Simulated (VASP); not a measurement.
Set up this calculation in VASP 6.6.1, as the native input.

| Property | Result |
| --- | --- |
| Task | single point |
| Functional | PBE |
| Potentials or basis | VASP PAW PBE potentials, release 64 (Ni) |
| Cutoff | 520 eV |
| k mesh | 18 × 18 × 18 |
| Occupations | fermi-dirac, width 0.08 eV |
| Spin | collinear spin, typed start |
| Starting moments | [1.5] μB |
| Dipole correction | no |
| Further INCAR settings | ALGO = Normal; EDIFF = 1e-06; NBANDS = 15 |

The structure of Ni lies in POSCAR:

```
Ni
1.0
   -1.3915174127      1.3915174127      1.3915174127
    1.3915174127     -1.3915174127      1.3915174127
    1.3915174127      1.3915174127     -1.3915174127
Ni
1
Direct
    0.0000000000      0.0000000000      0.0000000000
```

This isn't the form of Ni at room conditions, which is fcc.

The cell isn't the ideal one: volume scaled by 0.98.

The input as run:

INCAR

```
PREC = Accurate
ENCUT = 520
EDIFF = 1E-6
ISMEAR = -1
SIGMA = 0.08
LREAL = F
LASPH = T
NELM = 150
ALGO = Normal
ISIF = 2
LWAVE = F
LCHARG = T
ISPIN = 2
MAGMOM = 1.5
LORBIT = 11
LMAXMIX = 4
GGA = PE
LELF = T
LVHAR = T
NBANDS = 15
```

KPOINTS

```
regular mesh
0
Gamma
  18 18 18
```

Potentials or basis: VASP PAW PBE potentials, release 64 (Ni).

The run is started by

```sh
$ cat potpaw_PBE.64/Ni/POTCAR > POTCAR
$ mpirun -np 1 vasp_std > vasp.out
```

Results of the run:

```yaml
Pressure: 4.0 GPa
Band_gap_on_the_k_mesh: none (metal or under the smearing width)
Net_moment: 0.54 μB per cell
Site_moments: Ni +0.55 μB
Valence_electrons_inside_the_program's_atomic_spheres: Ni 9.33
```

Run time: 42 s on 1 thread of Intel(R) Xeon(R) Platinum 8488C (Sapphire Rapids) (shared host), peak memory 0.16 GiB.
